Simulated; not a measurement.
Runs of the program on RhO2. It takes space group Fm-3m (No. 225, cubic). Conventional cell: a = 4.794 Å, b = 4.794 Å, c = 4.794 Å, α = 90.00°, β = 90.00°, γ = 90.00°. Rh (site symmetry m-3m) is surrounded by 8 O at 2.08 Å. Around O (site symmetry -43m) lie 4 Rh at 2.08 Å. The cell comes from a database or a generator and needn't be the stable form of this composition.

```tsv
task	level	cell	gap on the mesh (eV)	pressure (GPa)	relaxed volume (Å³/atom)
relaxation of the atoms	PBE	atoms relaxed	none	21.4	-
relaxation of cell and atoms	LDA	relaxed	none	0.0	9.25
relaxation of cell and atoms	PBEsol	relaxed	none	0.0	9.49
relaxation of cell and atoms	RPBE	relaxed	none	0.0	10.10
relaxation of cell and atoms	PBE	relaxed	none	0.0	(a)
```

Alike in all rows: potentials or basis built-in PAW; no spin polarisation; k mesh 10 × 10 × 10; cutoff (eV) 420; smearing fermi-dirac 0.05 eV.

Question: Fill in the values left out.

Answer: (a) 9.86.

Caveats: an odd number of electrons without spin polarisation forces a metal; a magnetic or distorted state may lie lower; the plane-wave basis is chosen anew once the cell has moved, so the energies of steps on either side of that aren't comparable (some runs); the PAW data sets come from PBE, with cores solved anew for the run's functional, which leaves a small shift of forces and pressure (some runs); the relaxation stopped at its first step, so nothing moved (some runs); the thresholds are loose for stress (some runs).

A k mesh can miss the band edges, and the runs leave out spin-orbit coupling on Rh.

A gap of «none» marks a metal or a gap under the smearing width.

Wall times with 3 atoms in the input: PBE relaxation, 1.8 s; LDA cell relaxation, 2.1 s; PBEsol cell relaxation, 2.5 s; RPBE cell relaxation, 3 s; PBE cell relaxation, 13 s. They ran on 2 threads of AMD EPYC 7571 or AMD EPYC 9R45 (Zen 5). Launch command: `dft run input.yaml --threads 2 --pin off --max-ram 5632MiB --backend cpu --events-out ev --progress --plain --runs-dir out`. This isn't a like-for-like benchmark. The hosts were shared with other jobs. The program was a development build.
